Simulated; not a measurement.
AlGa₃N₄, ordered on the zincblende lattice (P-43m) with 8 atoms a cell, relaxed with r2SCAN in a plane-wave code: it is cubic, P-43m (No. 215); conventional cell a = 4.465 Å, 11.13 Å³ an atom. Al is surrounded by 4 N at 1.89 Å; N is surrounded by 1 Al at 1.89 Å and 3 Ga at 1.95 Å; Ga is surrounded by 4 N at 1.95 Å. The primitive cell holds 8 atoms in 89.04 Å³. The cell comes from a prototype generator: it can be a known phase or a hypothetical one. Spin polarisation is off.

Computed values: HSE06 (4×4×4) gives a least gap of 3.63 eV, direct. In PBE's bands the lowest conduction level rises by 0.087 eV from Γ to the point 0.0704 1/Å along Γ–X; the direct gap at Γ is 2.36 eV. r2SCAN's ε∞ is 5.12.

(1) What is the density?

(2) At what wavelength does absorption set in by HSE06, excitons left aside?

(3) Estimate the electron mass at Γ from the rise of PBE's conduction level.

(4) What refractive index and reflectivity at normal incidence follow, below the gap and above the phonons?

Answers

(1) The cell holds 1 Al, 4 N, 3 Ga: M = 1×26.982 + 4×14.007 + 3×69.723 = 292.18 u in V = 89.04 Å³. ρ = 1.66054 × M/V = 1.66054 × 292.18/89.04 = 5.449 g/cm³, for the static r2SCAN lattice.

(2) λ = 1239.84 eV nm/E: 342 nm for the least gap. That lies in the ultraviolet, so by this gap the crystal is transparent to visible light.

(3) A parabola gives m*/mₑ = (ħ²/2mₑ) k²/ΔE = 3.810 × 0.0704²/0.087 = 0.217. The band flattens away from Γ; with E(1 + E/E_g) = ħ²k²/2m* the mass at the edge is 0.217/(1 + 0.087/2.36) = 0.209 (1/E_g is only a rough value for the bending). It is PBE's mass, and a gap that is too small makes it too light.

(4) n = √5.12 = 2.263; R = ((n − 1)/(n + 1))² = (1.263/3.263)² = 15.0 % a face.

The meshes of the hybrids are coarse, so their gaps aren't converged to the digits shown.

Cost: 5 timed runs behind this (inputs of 8 atoms) took 4.3 to 64 s of wall time each (median 17 s), on 4 threads of Arm Neoverse V2. Of these: PBE band structure, 4.3 s; PBE relaxation, 13 s; r2SCAN relaxation, 17 s; HSE06 single point, 42 s. Launch command: `dft run input.yaml --threads 4 --pin off --max-ram 6451MiB --backend cpu --events-out ev --progress --plain --runs-dir out`. The times give a sense of scale, and aren't a controlled comparison. The hosts were shared with other jobs. The program was a development build.
